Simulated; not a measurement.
O started in the widest void in zincblende AlP, 65 atoms, charge −2

The calculation used DFT, PBEsol, PAW, plane waves.

Command:

```sh
dft run in.yaml --threads 7 --pin off --max-ram 13300MiB --runs-dir r --events-out ev --progress --plain
```

The input less its lattice and atoms:

```yaml
crystal:
  symmetry: { detect: false }
kpoints:
  mp_grid: { grid: [1, 1, 1], shift: [0.25, 0.25, 0.25] }
hamiltonian:
  xc: pbesol
total_charge: -2
scf:
  occupations: { method: fermi_dirac, width: 0.01 }
relax:
  f_tol: 0.03
  max_steps: 80
  escape_saddle: false
  adjacent_minimum: "off"
output:
  forces: true
  eigenvalues: true
  populations: true
  charged_corrections: { epsilon: 9.8 }
```

Start:

```xyz
65
Lattice="10.9400 0.0000 0.0000 0.0000 10.9400 0.0000 0.0000 0.0000 10.9400" Properties=species:S:1:pos:R:3 pbc="T T T"
Al   10.9353    0.0038   10.9221
Al   10.9246   10.9328    5.4777
Al   10.9129    5.4837    0.0115
Al    0.0154    5.4557    5.4586
Al    5.4825    0.0049   10.9215
Al    5.4740    0.0159    5.4640
Al    5.5152    5.4977    0.0182
Al    5.4587    5.4770    5.4621
Al    2.7420    2.7253    0.0069
Al    2.7141    2.7270    5.4758
Al    2.7413    8.2026   10.9024
Al    2.7176    8.1612    5.4403
Al    8.2020    2.7477   10.9265
Al    8.2184    2.7396    5.4594
Al    8.1637    8.2215   10.9377
Al    8.2260    8.2063    5.4654
Al    2.7354    0.0373    2.7428
Al    2.7517   10.9346    8.1960
Al    2.7052    5.4627    2.7273
Al    2.7462    5.4816    8.1796
Al    8.1858    0.0073    2.7176
Al    8.2197    0.0021    8.2381
Al    8.1977    5.5364    2.7566
Al    8.1957    5.5027    8.1836
Al   10.9108    2.7686    2.7521
Al    0.0157    2.7269    8.1589
Al   10.9326    8.2120    2.6921
Al   10.9228    8.2393    8.1974
Al    5.4866    2.7493    2.7256
Al    5.4839    2.7377    8.1746
Al    5.4327    8.1677    2.7324
Al    5.4442    8.1871    8.2407
P     1.3462    1.3978    1.3528
P     1.3450    1.3771    6.8182
P     1.3575    6.8418    1.3768
P     1.3982    6.8463    6.8187
P     6.8470    1.3511    1.3473
P     6.8208    1.3604    6.8750
P     6.8491    6.8634    1.3678
P     6.8332    6.8304    6.8628
P     4.0800    4.1084    1.3103
P     4.0745    4.1043    6.8377
P     4.0773    9.5705    1.3507
P     4.1153    9.5785    6.8516
P     9.5867    4.0829    1.3317
P     9.5611    4.1326    6.8394
P     9.5530    9.5196    1.3883
P     9.5558    9.5524    6.8422
P     4.0840    1.3720    4.1381
P     4.1188    1.3787    9.5540
P     4.0627    6.8089    4.0979
P     4.0792    6.8215    9.5897
P     9.5557    1.3568    4.1172
P     9.5454    1.3714    9.5692
P     9.5614    6.8217    4.1078
P     9.5653    6.8669    9.5686
P     1.3848    4.1177    4.0743
P     1.3404    4.0879    9.5768
P     1.3551    9.5721    4.0870
P     1.4048    9.5624    9.5788
P     6.8113    4.1043    4.0860
P     6.8421    4.0931    9.5407
P     6.8407    9.5389    4.1326
P     6.8648    9.5620    9.6015
O     4.0983    4.1005    4.0921
```

Steps:

| step | energy less the first (eV) | largest force component (eV/Å) |
| --- | --- | --- |
| start | 0.000 | 1.791 |
| 1 | -2.264 | 1.209 |
| 2 | -3.249 | 0.231 |
| 3 | -3.303 | 0.076 |
| 4 | -3.304 | 0.074 |
| 5 | -3.306 | 0.008 |

A structure on the way, about -3.25 eV from the start:

```
Al P O
1.0
    10.94000    0.00000    0.00000
     0.00000   10.94000    0.00000
     0.00000    0.00000   10.94000
Al P O
32 32 1
Direct
  0.00030 0.00086 0.00038
  0.00198 0.00259 0.50176
  0.00148 0.50250 0.00215
  0.99618 0.50055 0.50014
  0.50169 0.00295 0.00251
  0.50091 0.99545 0.50069
  0.50136 0.50086 0.99586
  0.47908 0.47952 0.47953
  0.24897 0.24942 0.99575
  0.26857 0.26803 0.48088
  0.24770 0.74769 0.00190
  0.24809 0.75327 0.49984
  0.74727 0.24860 0.00195
  0.75353 0.24956 0.49999
  0.74889 0.75025 0.99964
  0.74681 0.74707 0.50138
  0.24924 0.99729 0.24973
  0.24852 0.00224 0.74707
  0.26831 0.48066 0.26771
  0.24867 0.50071 0.75356
  0.74650 0.00283 0.24785
  0.74962 0.00042 0.75020
  0.75335 0.50179 0.24956
  0.74652 0.50250 0.74617
  0.99516 0.25049 0.24964
  0.00265 0.24834 0.74643
  0.00199 0.74776 0.24707
  0.99932 0.75014 0.74956
  0.47949 0.27007 0.26902
  0.50059 0.24917 0.75314
  0.49900 0.75384 0.24893
  0.50079 0.74662 0.74707
  0.12467 0.12645 0.12558
  0.13327 0.13281 0.61680
  0.13265 0.61750 0.13254
  0.12452 0.62514 0.62489
  0.61700 0.13379 0.13267
  0.62499 0.12503 0.62478
  0.62440 0.62569 0.12523
  0.61518 0.61624 0.61546
  0.37508 0.37578 0.10999
  0.37420 0.37450 0.63879
  0.37404 0.87574 0.12200
  0.37446 0.87429 0.62703
  0.87408 0.37590 0.12239
  0.87471 0.37534 0.62733
  0.87459 0.87555 0.12478
  0.87402 0.87511 0.62443
  0.37582 0.11096 0.37576
  0.37495 0.12237 0.87458
  0.37372 0.63859 0.37419
  0.37461 0.62751 0.87516
  0.87452 0.12230 0.37470
  0.87535 0.12582 0.87490
  0.87538 0.62832 0.37479
  0.87399 0.62522 0.87440
  0.11108 0.37534 0.37503
  0.12149 0.37523 0.87490
  0.12168 0.87540 0.37440
  0.12502 0.87543 0.87486
  0.63883 0.37522 0.37439
  0.62789 0.37514 0.87405
  0.62743 0.87445 0.37437
  0.62387 0.87506 0.87455
  0.37426 0.37362 0.37324
```

End:

```xyz
65
Lattice="10.9400 0.0000 0.0000 0.0000 10.9400 0.0000 0.0000 0.0000 10.9400" Properties=species:S:1:pos:R:3 pbc="T T T"
Al   10.9299   10.9362   10.9306
Al    0.0326    0.0389    5.5035
Al    0.0327    5.5093    0.0337
Al   10.8852    5.4861    5.4809
Al    5.5032    0.0388    0.0331
Al    5.4799   10.8914    5.4802
Al    5.4800    5.4857   10.8861
Al    5.2255    5.2318    5.2264
Al    2.7171    2.7236   10.8904
Al    2.9588    2.9664    5.2381
Al    2.7005    8.1727    0.0310
Al    2.7126    8.2538    5.4793
Al    8.1656    2.7068    0.0314
Al    8.2476    2.7194    5.4790
Al    8.2061    8.2127   10.9255
Al    8.1569    8.1639    5.4964
Al    2.7172   10.8968    2.7183
Al    2.7007    0.0374    8.1665
Al    2.9597    5.2440    2.9608
Al    2.7128    5.4859    8.2489
Al    8.1658    0.0375    2.7008
Al    8.2060   10.9320    8.2073
Al    8.2476    5.4855    2.7143
Al    8.1572    5.5024    8.1584
Al   10.8898    2.7243    2.7181
Al    0.0302    2.7074    8.1666
Al    0.0301    8.1722    2.7012
Al   10.9243    8.2135    8.2072
Al    5.2363    2.9663    2.9603
Al    5.4778    2.7201    8.2479
Al    5.4780    8.2542    2.7136
Al    5.4952    8.1633    8.1576
P     1.3624    1.3696    1.3637
P     1.4549    1.4615    6.7514
P     1.4553    6.7577    1.4554
P     1.3579    6.8432    6.8374
P     6.7497    1.4618    1.4560
P     6.8359    1.3653    6.8369
P     6.8360    6.8429    1.3595
P     6.7284    6.7341    6.7287
P     4.1004    4.1078    1.2143
P     4.0959    4.1040    6.9857
P     4.0989    9.5781    1.3284
P     4.0973    9.5735    6.8693
P     9.5706    4.1059    1.3284
P     9.5665    4.1042    6.8694
P     9.5684    9.5751    1.3708
P     9.5637    9.5713    6.8226
P     4.1006    1.2203    4.1023
P     4.0994    1.3343    9.5719
P     4.0968    6.9914    4.0979
P     4.0978    6.8751    9.5684
P     9.5713    1.3341    4.0998
P     9.5686    1.3770    9.5697
P     9.5670    6.8753    4.0989
P     9.5644    6.8285    9.5653
P     1.2138    4.1081    4.1018
P     1.3275    4.1058    9.5718
P     1.3275    9.5774    4.0997
P     1.3702    9.5754    9.5691
P     6.9851    4.1032    4.0974
P     6.8686    4.1038    9.5676
P     6.8687    9.5738    4.0979
P     6.8217    9.5705    9.5646
O     4.0922    4.0997    4.0938
```

The run converged.

Time: 48 s of wall time on 7 threads of a Neoverse-V2 processor, on a host shared with other runs; peak host memory 1.9 GiB.

Q: How much energy did the relaxation gain, and which atom moved most?

A: 3.31 eV in 5 steps, from a start with small random displacements (neighbours that lie too close to an added atom are first pushed off); atom 10 (Al) moved 0.42 Å, the median atom 0.06 Å (drift of the whole cell removed).

The one k point has no symmetry partners, which can distort the end along one axis.
